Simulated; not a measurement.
Two states of MnSnF₆

```xyz
8
Lattice="2.7147 4.7625 -0.0024 -2.7644 4.7912 -0.0398 0.0492 -3.2058 4.8019" Properties=species:S:1:pos:R:3 pbc="T T T"
Sn   -2.6718    1.6170    4.6978
Mn    0.0080    3.2552    2.3687
F    -1.0148    5.0807    1.1340
F     1.5269    6.0931    1.0226
F     2.2060    3.1412    1.2294
F     1.1936    1.2147    3.7726
F    -1.4399    0.3418    3.6159
F    -2.2227    3.1274    3.5297
```

Level: r2SCAN, with U_eff = 5.22 eV on Mn d (all-electron-ortho-atomic projectors); 500 eV; 4×4×4 (shifted by 0.5, 0.5, 0.5 steps) mesh; fermi-dirac occupations (width 0.1077 eV); the program, fixed geometry.

State A: Mn2 up (collinear spin). State B: no moments (no spin polarisation).

Problem. Which state is lower, and how do they differ?

Solution. State A is lower by 887.1 meV an atom at zero smearing; in free energy at this smearing B lies +877.8 meV an atom from A.

```csv
state,free energy (meV/atom),largest moment in a small sphere (μB),net moment (μB/cell),gap on mesh (eV),pressure (GPa),largest force (eV/Å)
A,0.0,4.59,5.00,3.70,-12.1,2.71
B,877.8,0.00,0.00,metal,-13.7,2.62
```

Origin: a strained cell with displaced atoms, so it need not be a known compound. Caveats: an odd or shifted mesh can miss the band edges, so this level's true gap may be smaller; no spin-orbit coupling, which can shift this gap by tenths of an eV; atoms or cell far from equilibrium; odd electron count without spin polarisation, so a magnetic state may lie lower; the Fermi level lies in a narrow band between gaps, which spin or distortion may split; the k mesh is coarse if the cell is a metal.

Of two timed runs behind this (inputs of 8 atoms), the shorter took 61 s of wall time and the longer 62 s, on one thread (processor not recorded). The program was a development build.
